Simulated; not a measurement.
Method: DFT PBE, scalar-relativistic, plane waves, PAW. Cutoff 420 eV, Γ-centred meshes of about 0.25 Å⁻¹ or finer for metals and 0.3 Å⁻¹ for insulators (2π included), Gaussian smearing. No spin polarisation.

This relaxed WCl2 cell comes from a structure search over trial cells.

```xyz
6
Lattice="3.1449 0.0041 0.0003 1.5563 5.4977 0.0031 0.4256 0.5256 8.1471" Properties=species:S:1:pos:R:3 pbc="T T T"
W     3.5588    4.4256    7.7907
W     1.5680    1.6018    0.3598
Cl    3.1395    1.1523    2.1977
Cl    1.9873    4.8751    5.9528
Cl    3.5659    2.2185    6.6743
Cl    1.5609    3.8089    1.4762
```

Wave vectors count in units of this cell's reciprocal vectors.

**Question.** Is this structure dynamically stable?

**Answer.** No. The phonons on a 2×1×1 q mesh of the computed 6-atom cell go imaginary, to 178i cm⁻¹ at q = (-0.50, 0.00, 0.00). (Phonon run: 10×6×4 k mesh, Gaussian smearing of 0.10 eV.) With atoms moved at random and symmetry off, it falls by 53 meV/atom into P-1 (No. 2). Conventional cell: a = 5.773 Å, b = 6.390 Å, c = 8.142 Å, α = 87.6°, β = 86.1°, γ = 74.1°. W on its first site has 5 Cl at 2.39–2.49 Å and 2 W at 2.80–2.92 Å; around W on its second site lie 5 Cl at 2.40–2.52 Å and 3 W at 2.79–2.92 Å; Cl on its first site has 2 W at 2.47–2.49 Å; around Cl on its second site lie 2 W at 2.41–2.42 Å; 2 more sites not described.

```cif
data_structure
_symmetry_space_group_name_H-M 'P 1'
_symmetry_Int_Tables_number 1
_cell_length_a 5.7729
_cell_length_b 6.3902
_cell_length_c 8.1422
_cell_angle_alpha 87.624
_cell_angle_beta 86.140
_cell_angle_gamma 74.060
_cell_volume 288.08
loop_
_atom_site_label
_atom_site_type_symbol
_atom_site_fract_x
_atom_site_fract_y
_atom_site_fract_z
_atom_site_occupancy
W1 W 0.28734 0.70794 0.04199 1
W2 W 0.28173 0.14744 0.04787 1
W3 W 0.71827 0.85256 0.95213 1
W4 W 0.71266 0.29206 0.95801 1
Cl1 Cl 0.81040 0.55757 0.75190 1
Cl2 Cl 0.81917 0.06374 0.72004 1
Cl3 Cl 0.18083 0.93626 0.27996 1
Cl4 Cl 0.18960 0.44243 0.24810 1
Cl5 Cl 0.68591 0.57237 0.16036 1
Cl6 Cl 0.66951 0.06704 0.19378 1
Cl7 Cl 0.33049 0.93296 0.80622 1
Cl8 Cl 0.31409 0.42763 0.83964 1
```

No dispersion correction is applied, so the spacing and binding between layers, chains or molecules are poorly described. Spin–orbit coupling, which can matter for W, is left out. Phonons of metals hang on the k mesh and the smearing.

Wall time of the runs, where recorded: PBE cell relaxation (2 runs, 6 to 12 atoms), 2.4 to 5.3 min each on 4 threads; PBE phonon run, 12 min on 3 threads. They ran on AMD EPYC (Zen 3). Launch command of the longest: `dft run input.yaml --threads 3 --pin off --max-ram 7680MiB --backend cpu --events-out ev --progress --plain --runs-dir out`. This isn't a like-for-like benchmark. The hosts were shared, and the program was a development build.
